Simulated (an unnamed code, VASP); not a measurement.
## Cross-check of Al26N27 (V_Al) between VASP and the unnamed code

Wanted: the spread between two codes on one cell, functional and k mesh. The cell is taken from a series of runs on this material, whose earlier steps may have relaxed, scaled, displaced or heated it; both programs get it as it stands.

Calculated with the unnamed code; plane waves, with VASP 6.6.1 beside it; r2SCAN.

### Step 1. The starting structure

The cell holds 53 atoms: 26 Al and 27 N. Cell: a = 9.269 Å, b = 9.269 Å, c = 9.269 Å, α = 60.0°, β = 60.0°, γ = 60.0°. It derives from AlN (AlN (F-43m)). Nearest the centre at fractional (0.333, 0.667, 0.667): N35 at 2.15 Å, N43 at 2.15 Å, N44 at 2.16 Å, N41 at 2.17 Å, Al3 at 3.12 Å, Al12 at 3.12 Å, Al11 at 3.12 Å, Al7 at 3.12 Å. The cell carries charge +1.

Structure file:

```xyz
53
Lattice="0.0000 6.5542 6.5542 6.5542 0.0000 6.5542 6.5542 6.5542 0.0000" Properties=species:S:1:pos:R:3 pbc="T T T"
Al   13.1045   13.1053   13.1074
Al    8.7319    2.1787    6.5532
Al    4.3827    4.3466    0.0432
Al    8.7316   13.1055    8.7345
Al    4.3654    2.1818    2.1868
Al    6.5471    4.3644    2.1871
Al    4.3871    6.5864   10.8992
Al    6.5470    2.1822    4.3685
Al    8.6974   10.8955   10.8986
Al   13.1013    8.7338    8.7288
Al    2.2217    4.3466    2.2040
Al    4.3860    6.5119    2.2073
Al    2.2215    2.2088    4.3414
Al    4.3655    4.3646    4.3684
Al    6.5185    6.5119    4.3397
Al    4.3891    2.2074    6.5179
Al    6.5229    4.3414    6.5187
Al    6.5484    4.3764   10.9243
Al    8.7317    6.5511   10.9259
Al   10.9076    8.7337   10.9230
Al    8.7317   10.9247    6.5530
Al    4.3589    6.5512    6.5531
Al    6.5206    8.7628    6.5975
Al   10.9130   10.9234    8.7344
Al    6.5234    6.5865    8.7629
Al    8.6967    8.7615    8.7649
N     1.0878    1.0923    1.0944
N     3.2778    3.2719    1.0994
N     5.4620    5.4575    1.0994
N     3.2754    1.0949    3.2771
N     5.4585    3.2762    3.2798
N     7.6389    5.4592    3.2765
N     5.4598    1.0947    5.4606
N     7.6393    3.2737    5.4607
N     9.9757    5.3105    5.3150
N     1.0814    3.2808    3.2750
N     3.2780    5.4575    3.2834
N     5.4536    7.6522    3.2750
N     3.2757    3.2794    5.4604
N     5.4552    5.4592    5.4601
N     7.4823    7.8052    5.3038
N     5.4563    3.2770    7.6489
N     7.4934    5.3105    7.7971
N     9.9821    7.8003    7.8034
N     1.0877    5.4613    5.4632
N     3.2732    7.6465    5.4635
N     5.4536    9.8349    5.4572
N     3.2724    5.4618    7.6479
N     5.4558    7.6492    7.6512
N     7.6390    9.8336    7.6515
N     5.4564    5.4597    9.8322
N     7.6393    7.6490    9.8356
N     9.8277    9.8313    9.8322
```

### Step 2. The unnamed code: single point, r2SCAN

The unnamed code runs on its PAW soft_1 files.

With cell and atoms fixed, the geometry can't cause a difference; cores, projectors, grids and the points listed under the comparison can.

Input file input.yaml:

```yaml
crystal:
  checkpoint: "../qp1_M2.relax.run"
  host: checkpoint
total_charge: 1
basis:
  ecutwfc: 500
  xc_grid: 2
hamiltonian:
  xc: r2scan
  pseudopotentials: { kind: paw, paw: { folder: soft_1 } }
kpoints:
  mp_grid: { grid: [2, 2, 2], shift: [0.5, 0.5, 0.5] }
magnetization:
  spin_polarized: true
  initial_magnetization: 2
  spin_locking: { lock_magnetization: hard }
scf:
  occupations: { method: fermi_dirac, width: 0.01 }
  max_iter: 100
output:
  forces: true
  eigenvalues: true
  charged_corrections:
    epsilon: 4.64
    static_epsilon: 8.51
    defect_position: [0.333333, 0.666667, 0.666667]
  eigenstates: { localisation: true }
  populations: true
  efg: {}
checkpoint:
  read: "../qp1_M2.relax.run"
  write: "../qp1_M2.point.run"
  compress: false
  write_wavefunctions: false
  write_every: 100000
```

The run is started by

```bash
> dft run input.yaml --threads 4 --pin off --max-ram 7536MiB --backend cpu --events-out ev --progress --plain --runs-dir out
```

Numbers of over 12 decimals in the logs are rounded to 6 here.

Output:

```text
Warning: This run holds its total moment fixed (magnetization.spin_locking.lock_magnetization: hard) and mixes its density by anderson or broyden (scf.mixing.algorithm, typed or taken by auto). Slabs with a fixed moment have converged under broyden above another state at the same moment, at the default mixing steps and at smaller ones, and under scf.lower_state_search: standard, light or off a state that such a mixer [...]
crystal.checkpoint: the structure is that of <dir>, a `relax` run, at its step 7: its result, under r2scan at a charge of 1 e; 53 atoms read, 0 with a starting moment; crystal.structure_sha256 for this input is
Engine: dft, aarch64-unknown-linux-gnu
Pseudopotentials: kind: paw
Pseudopotential: Al, paw, valence charge 3, recommended cutoff 500 eV (meta_gga), soft_1/Al.paw
Pseudopotential: N, paw, valence charge 5, recommended cutoff 500 eV (meta_gga), soft_1/N.paw
Functional definition: r2SCAN
  parameter k0 = 0.174
  parameter k1 = 0.065
  parameter a1 = 4.9479
  exchange = r2scan_x(k0 = k0, k1 = k1, a1 = a1)
  correlation = r2scan_c
Crystal: 53 atoms, lattice volume = 563.102 Å³
Basis set: ecut = 500 eV, 14331 PW (Γ), exchange–correlation on 144×144×144 points (8 copies of the dense FFT grid, shifted against one another)
Bands: 160, of which v1, the nominal top of the filled ones, is band 106 counted from 1 (105 counted from 0)
Symmetry: 1 space group operations
Space group: P1 (ITA 1), of the structure as read, at distance tolerance 8.3e-5 Å
Magnetic group: BNS 1.1 (UNI 1), of the structure as read, at distance tolerance 8.3e-5 Å
k-points: 4 of 8 (time reversal used)
Non-local potential: Al, projectors of the file, l = 0: 2, l = 1: 2, l = 2: 1
Non-local potential: N, projectors of the file, l = 0: 2, l = 1: 2, l = 2: 1
PAW form: soft (Blöchl's): semilocal exchange-correlation on the pseudo side does not see the compensation charge
PAW frozen core: Al, regenerated for the run's functional (the file was generated under x = pbe(κ = 0.804, μ = 0.219515), c = pbe(β = 0.066725))
PAW frozen core: N, regenerated for the run's functional (the file was generated under x = pbe(κ = 0.804, μ = 0.219515), c = pbe(β = 0.066725))
PAW one-centre angular grid: Al, 302 points (default); XC on 160 Gauss nodes
PAW one-centre angular grid: N, 302 points (default); XC on 160 Gauss nodes
Initial density: read from a saved state, or passed on in memory by an earlier SCF of this step, an earlier step, the calling program or the single point that the run made first
Stability of the state it starts from, as read at its close in the collinear treatment: not read, because the mixer in use, unlike msr1, does not test its closes by its own steps (another_mixer); its run was given moments
Starting moments: Σ|m| = 2 μB on 53 of 53 sites; this step starts from the density that it was given
Initial wavefunctions: pseudopotential atomic-orbital guess — the wavefunctions supplied were not used: k-point sampling differs
Functional: x = r2scan, c = r2scan; τ floored in thin density (d = 2e-4 eV/Å³)
iter 1 solved again at ethr=3.09e-5 eV; its pass at ethr=3.10e-3 eV (dr2=6.55e-2 eV) is discarded
SCF iter   1: F=—  HF=-24525.135760 eV  |F-HF|=—  |Δ(HF+E_count)|=         —  Δρ=2.16e-3 (↑1.66e-3 ↓2.16e-3)  dr2=6.77e-2  dr2_τ=1.53e-3  dr2_m=3.36e-3  M=2.000 μB ∫|m|=3.930 μB  β_m=1.20  ethr=3.09e-5  ⟨swp⟩=9.9  Hψ=9548  notcnv=0
preconditioner: auto → Resta (q_TF=auto, 2.318 Å⁻¹)  ε∞=3.7  [insulator: Δε(μ)=0.895 eV  Ē_g=13.947 eV  σ=0.010 eV  W_gap=1.00  n_scr=112 (ndim 8)  ℏωp=22.8 eV  f_vac=0.002  D(μ)=0.00/eV (n_scr^D=0)  ε∞_Penn≈3.7]
spin=Collinear: Resta preconditioning applied to the charge; magnetization (m = ρ↑ − ρ↓) channel mixes plain (no charge-response kernel on spin).
SCF iter   2: F=—  HF=-24525.127993 eV  |F-HF|=—  |Δ(HF+E_count)|=   7.77e-3  Δρ=1.06e-3 (↑1.00e-3 ↓1.06e-3)  dr2=1.98e-2  dr2_τ=2.28e-4  dr2_m=1.33e-4  M=2.000 μB ∫|m|=3.963 μB  β_m=1.20  ethr=3.09e-5  ⟨swp⟩=2.5  Hψ=2461  notcnv=0  κ⁻¹=1.0e0(r=1)
SCF iter   3: F=—  HF=-24525.126690 eV  |F-HF|=—  |Δ(HF+E_count)|=   1.30e-3  Δρ=5.63e-4 (↑5.63e-4 ↓5.38e-4)  dr2=4.13e-3  dr2_τ=3.38e-5  dr2_m=2.17e-5  M=2.000 μB ∫|m|=3.972 μB  β_m=1.20  ethr=9.33e-6  ⟨swp⟩=4.5  Hψ=2455  notcnv=0  κ⁻¹=8.2e-2(r=2)
[...]
electrostatic potential = -1230.621382 V   contact ρ = 10108.253913 e/Å³   contact ρ_s (e/Å³): all electrons -0.155309, valence -0.150585
  atom  53  N  V_zz =    -0.379029   η = 0.8714   by run symmetry: allowed
            electrostatic potential = -516.196968 V   contact ρ = 1411.176061 e/Å³   contact ρ_s (e/Å³): all electrons +0.158106, valence +0.248696
--- Charged-cell corrections in eV (Makov–Payne, q = +1.000 e, ε = 4.640 of the electrons, 8.510 with the ions) ---
  F (periodic)     = -24525.127667  (uncorrected; the corrections below are reported, never added to it)
  E_corr1          = +0.542727  (monopole, q²α_M/2εL)
  F Makov-Payne    = n/a  (the rows are of the electrons' constant alone; dft place-levels tells what screens the charge)
  no potential alignment in this run, which stands beside a crystal: run the host's input off dft write-host-input, and read the two finished runs by dft place-levels (neither reads a slab, a wire or a sheet, whose cell leaves a vacuum)
--- Band table (eV; the first three rows and the last of 8) ---
  k-point 0 ↑: bands = [... 102 lower, 5.9514, 6.0038, 6.0461, 6.2194, 6.2576, 8.0064, 11.5547, 11.6742, ... 50 higher]
  k-point 1 ↑: bands = [... 102 lower, 5.9525, 5.9752, 6.0210, 6.1194, 6.1904, 7.9390, 10.9399, 11.8123, ... 50 higher]
  k-point 2 ↑: bands = [... 102 lower, 5.9410, 5.9850, 6.0502, 6.1009, 6.2309, 7.8190, 10.9452, 11.8410, ... 50 higher]
  k-point 3 ↓: bands = [... 102 lower, 6.0711, 6.1064, 6.2333, 7.5070, 8.0008, 8.4355, 10.9578, 11.8654, ... 50 higher]
--- Löwdin populations: 53 sites ---
  site symbol       q [e]    m [muB]
     0     Al      1.8704     0.0001
     1      N      6.0394     0.0009
     2     Al      1.8701     0.0001
     3      N      6.0461     0.0030
     4     Al      1.8703    -0.0222
     5      N      6.0456     0.0032
     6     Al      1.8699    -0.0001
     7      N      6.0458     0.0007
     8     Al      1.8783    -0.0002
     9      N      6.0376    -0.0001
    10     Al      1.8786    -0.0002
    11      N      6.0453     0.0008
    12     Al      1.8678    -0.0168
    13      N      6.0451     0.0050
    14     Al      1.8786    -0.0004
    15      N      6.0451     0.0049
    16     Al      1.8671    -0.0169
    17      N      5.7123     0.8776
    18     Al      1.8675    -0.0027
    19      N      6.0154     0.0093
    20     Al      1.8703    -0.0222
    21      N      6.0456     0.0032
    22     Al      1.8692    -0.0220
    23      N      6.0184     0.0103
[...]
45     Al      1.8683     0.0189
    46      N      6.0455     0.0007
    47     Al      1.8675    -0.0066
    48      N      6.0270     0.0830
    49     Al      1.8679    -0.0168
    50      N      6.0451     0.0050
    51     Al      1.8672    -0.0169
    52      N      6.0277     0.0833
  spilling = 0.007826 (of n_electrons = 212.000000)
```

Run time: 1.8 min. Hardware: 4 threads of Arm Neoverse V2, shared host; peak memory 2.9 GiB.

### Step 3. VASP: single point, r2SCAN

The same cell, functional, mesh and smearing now go to VASP, with its own data sets.

Lines of VASP's logs that name or quote its potential files are left out.

Input file INCAR:

```
SYSTEM = Al26N27
PREC = Accurate
ENCUT = 580
EDIFF = 1E-06
NELM = 200
ISMEAR = -1
SIGMA = 0.01
LREAL = Auto
ALGO = Normal
METAGGA = R2SCAN
LASPH = .TRUE.
NELECT = 212
NBANDS = 144
ISPIN = 2
MAGMOM = 0 0 -0 -0 0 0 -0 0 -0 -0 -0 -0 0 0 0 -0 -0 -0 0 -0 -0 -0 0 -0 -0 -0 0 0 0 0 -0 0 0 0 0.58 0.01 0 0.01 0 0 -0.53 0.06 0.58 0.58 0 0 0.01 -0 0 0 0.06 0 0.06
LORBIT = 11
LWAVE = .FALSE.
LCHARG = .FALSE.
ISIF = 2
ISYM = 0
NUPDOWN = 2
GGA_COMPAT = .FALSE.
LMIXTAU = .TRUE.
KPAR = 4
```

Input file POSCAR:

```
Al26N27
1.0
    0.0000000000      6.5541898631      6.5541898631
    6.5541898631      0.0000000000      6.5541898631
    6.5541898631      6.5541898631      0.0000000000
Al N
26 27
Direct
    0.9999912830      0.9998587814      0.9995425773
    0.0000001505      0.9998506898      0.3324079154
    0.0005412152      0.0060514246      0.6626423940
    0.9999997040      0.3326641401      0.9995543980
    0.0002418058      0.3334117837      0.3326421566
    0.0003347195      0.3333582026      0.6655659415
    0.9992409435      0.6636879609      0.0056753904
    0.0002849762      0.6662353091      0.3326685212
    0.9991062834      0.6637316204      0.6632696774
    0.3327118840      0.9990786605      0.9998401598
    0.3302388261      0.0060317444      0.3329456469
    0.3305639688      0.0062169059      0.6629809554
    0.3302253476      0.3321658150      0.0067790643
    0.3331849224      0.3333196921      0.3327453773
    0.3305588626      0.3315649709      0.6629890184
    0.3308022492      0.6636644742      0.0059914199
    0.3308663747      0.6637135107      0.3315125616
    0.6676877701      0.9990737443      0.0000412378
    0.6671559578      0.9998513108      0.3323728953
    0.6674373454      0.9991244764      0.6650981646
    0.6672049720      0.3326174510      0.9996204088
    0.6671579818      0.3326781911      0.3323800062
    0.6743524361      0.3322506844      0.6626247681
    0.6671157453      0.6655312988      0.9995099892
    0.6733120137      0.6636827185      0.3316251946
    0.6735905020      0.6637043701      0.6631928992
    0.0838306292      0.0831471279      0.0828243386
    0.0834180830      0.0843177019      0.4157882648
    0.0835265180      0.0842191886      0.7491424321
    0.0836585733      0.4163453104      0.0833907322
    0.0837283708      0.4166858980      0.4161370349
    0.0836733776      0.4162344413      0.7492644397
    0.0835734685      0.7495797188      0.0834507153
    0.0835468055      0.7496156696      0.4159391949
    0.0495675633      0.7613568809      0.7606699977
    0.4176235919      0.0820494741      0.0829402580
    0.4167479859      0.0842088671      0.4159327958
    0.4175680702      0.0821077675      0.7499654288
    0.4168420129      0.4162712777      0.0835162955
    0.4168315255      0.4162363564      0.4160937388
    0.4292375730      0.3799834165      0.7616275127
    0.4172588436      0.7497585388      0.0827311340
    0.4282943872      0.7613456534      0.3819475060
    0.4288597016      0.7617444347      0.7612638585
    0.7504225708      0.0831263400      0.0828283062
    0.7504251438      0.0831698786      0.4162313521
    0.7505533637      0.0820777205      0.7500007978
    0.7504548591      0.4164120114      0.0828753401
    0.7510181859      0.4163647808      0.4160491278
    0.7511229088      0.4162919662      0.7492289347
    0.7503234344      0.7498159393      0.0826857477
    0.7510746981      0.7495832637      0.4159707821
    0.7503458455      0.7497877080      0.7496636801
```

Input file KPOINTS:

```
Points of the shifted mesh
8
Reciprocal
 0.2500000000  0.2500000000  0.2500000000 1
 0.2500000000  0.2500000000  0.7500000000 1
 0.2500000000  0.7500000000  0.2500000000 1
 0.2500000000  0.7500000000  0.7500000000 1
 0.7500000000  0.2500000000  0.2500000000 1
 0.7500000000  0.2500000000  0.7500000000 1
 0.7500000000  0.7500000000  0.2500000000 1
 0.7500000000  0.7500000000  0.7500000000 1
```

Potentials, in the order of the species: Al and N (PBE family, release 64).

The run is started by

```bash
> mpirun -np 8 vasp_std
```

Output:

```text
[banner, memory and clock lines left out]
running    8 mpi-ranks, on    1 nodes
[...]
|                                                                             |
|           W    W    AA    RRRRR   N    N  II  N    N   GGGG   !!!           |
|           W    W   A  A   R    R  NN   N  II  NN   N  G    G  !!!           |
|           W    W  A    A  R    R  N N  N  II  N N  N  G       !!!           |
|           W WW W  AAAAAA  RRRRR   N  N N  II  N  N N  G  GGG   !            |
|           WW  WW  A    A  R   R   N   NN  II  N   NN  G    G                |
|           W    W  A    A  R    R  N    N  II  N    N   GGGG   !!!           |
|                                                                             |
|     For optimal performance we recommend to set                             |
|       NCORE = 2 up to number-of-cores-per-socket                            |
|     NCORE specifies how many cores store one orbital (NPAR=cpu/NCORE).      |
|     This setting can greatly improve the performance of VASP for DFT.       |
[...]
DAV:   5    -0.617912702985E+03   -0.38021E-01   -0.37996E-01  5680   0.174E+00BRMIX: very serious problems
 the old and the new charge density differ
 old charge density:   213.00000 new  212.00000
BRMIX: very serious problems
 the old and the new charge density differ
 old charge density:   213.00000 new  212.00000
BRMIX: very serious problems
 the old and the new charge density differ
 old charge density:   213.00000 new  212.00000
BRMIX: very serious problems
 the old and the new charge density differ
 old charge density:   213.00000 new  212.00000
    0.454E+01
DAV:   6    -0.524434376127E+03    0.93478E+02   -0.20770E+02  5248   0.333E+01    0.205E+01
DAV:   7    -0.503820733445E+03    0.20614E+02   -0.10400E+01  5080   0.105E+01    0.116E+01
DAV:   8    -0.525124214053E+03   -0.21303E+02   -0.18401E+01  4992   0.120E+01    0.723E+00
DAV:   9    -0.503360079482E+03    0.21764E+02   -0.99103E+00  4848   0.100E+01    0.133E+00
[...]
DAV:  20    -0.507890261904E+03   -0.21995E-05   -0.13435E-06  3624   0.444E-03    0.266E-03
DAV:  21    -0.507890266842E+03   -0.49377E-05   -0.14033E-06  3224   0.476E-03    0.176E-03
DAV:  22    -0.507890267007E+03   -0.16488E-06   -0.35906E-07  2776   0.214E-03
   1 F= -.50789027E+03 E0= -.50789027E+03  d E =-.200544E-11  mag=     2.0000
```

Hardware: 8 MPI ranks of AMD EPYC 9R45 (Zen 5), shared host.

OUTCAR, selected parts (step 3):

```text
  FREE ENERGIE OF THE ION-ELECTRON SYSTEM (eV)
  ---------------------------------------------------
  free  energy   TOTEN  =      -507.8902670069 eV

  energy  without entropy=     -507.8902670069  energy(sigma->0) =     -507.89026701

 magnetization (x)
# of ion       s       p       d       tot
------------------------------------------
    1       -0.000  -0.000   0.000  -0.000
    2       -0.000  -0.000   0.000  -0.000
    3       -0.004  -0.007   0.000  -0.010
    4       -0.000  -0.000   0.000  -0.000
    5       -0.000   0.000   0.000   0.000
    6       -0.000   0.000   0.000   0.000
    7       -0.003  -0.004   0.000  -0.006
    8       -0.000   0.000   0.000   0.000
    9       -0.003  -0.004   0.000  -0.006
   10       -0.000  -0.000   0.000  -0.001
   11       -0.004  -0.007   0.000  -0.010
   12       -0.004  -0.007   0.000  -0.010
   13        0.003   0.007   0.000   0.010
[...]
--------------------------------------------------
tot          0.043   1.286   0.000   1.329
```

The run ends at a pressure of -0.72 GPa, with forces up to 0.16 eV/Å.

### Step 4. Side by side

Known differences besides the potentials themselves: VASP starts from the moments at which the unnamed code ended; VASP keeps PBE cores, the unnamed code makes them for the functional; the cutoff is 500 eV in the unnamed code and 580 eV in VASP (PREC = Accurate, projectors in real space); site moments are counted in spheres of each program's own size. Total energies have different zeros and are not compared.

Both answers:

```tsv
quantity	unnamed code	VASP	difference
total moment, fixed by the input (μB)	2.00	2.00	0.00
moment on N43 (μB)	0.58	0.56	+0.02
moment on N35 (μB)	0.58	0.56	+0.02
moment on N44 (μB)	0.58	0.56	+0.02
moment on N41 (μB)	-0.54	-0.52	-0.02
moment on N51 (μB)	0.06	0.06	0.00
moment on N53 (μB)	0.07	0.06	0.00
moment on N42 (μB)	0.07	0.06	0.00
```

Forces on 8 of the 53 atoms, those with the largest forces and the largest differences (eV/Å; atoms numbered as in POSCAR):

```tsv
atom	unnamed code x, y, z	VASP x, y, z
Al3	0.128, -0.051, -0.046	0.136, -0.063, -0.048
Al10	0.082, 0.067, 0.105	0.085, 0.064, 0.106
Al11	-0.047, -0.049, 0.131	-0.050, -0.059, 0.142
Al12	0.068, 0.043, 0.069	0.075, 0.044, 0.080
Al13	-0.107, 0.089, 0.005	-0.112, 0.097, -0.002
Al20	0.105, 0.069, 0.080	0.106, 0.070, 0.082
Al23	-0.003, 0.091, -0.111	-0.012, 0.097, -0.118
N44	-0.072, -0.075, -0.072	-0.073, -0.076, -0.074
```

The forces differ by 3.9 meV/Å r.m.s., which is 7.6 % of the r.m.s. force of 0.051 eV/Å (both taken over all components). The cell carries a charge of +1 e against a uniform background, so its pressure also hangs on how the neutralising background is counted, and in a defect's cell a gap may be the spacing between its levels.

### Step 5. Outcome

| Quantity | Value |
| --- | --- |
| r.m.s. force difference (single point, r2SCAN) | 3.9 meV/Å |

What this shows: The r.m.s. force difference is 3.9 meV/Å (single point, r2SCAN), within the 12 meV/Å picked in this series as the mark of a large difference. How closely two codes agree says nothing of how well the functional describes the real material.

[Lines on the potential files, build, host, timing and source positions are cut from VASP's logs without a mark.]

[Logs are printed without paths, hosts, clocks, repeated set-up lines and the standing remarks that a program may print on its own settings, such as how far it seeks lower states.]

[Hosts, paths, dates, database ids (printed as entryN), source tags and the programs' standing remarks are cut or masked in the printed files.]

[VASP runs that did not converge can be left out without a line of their own.]
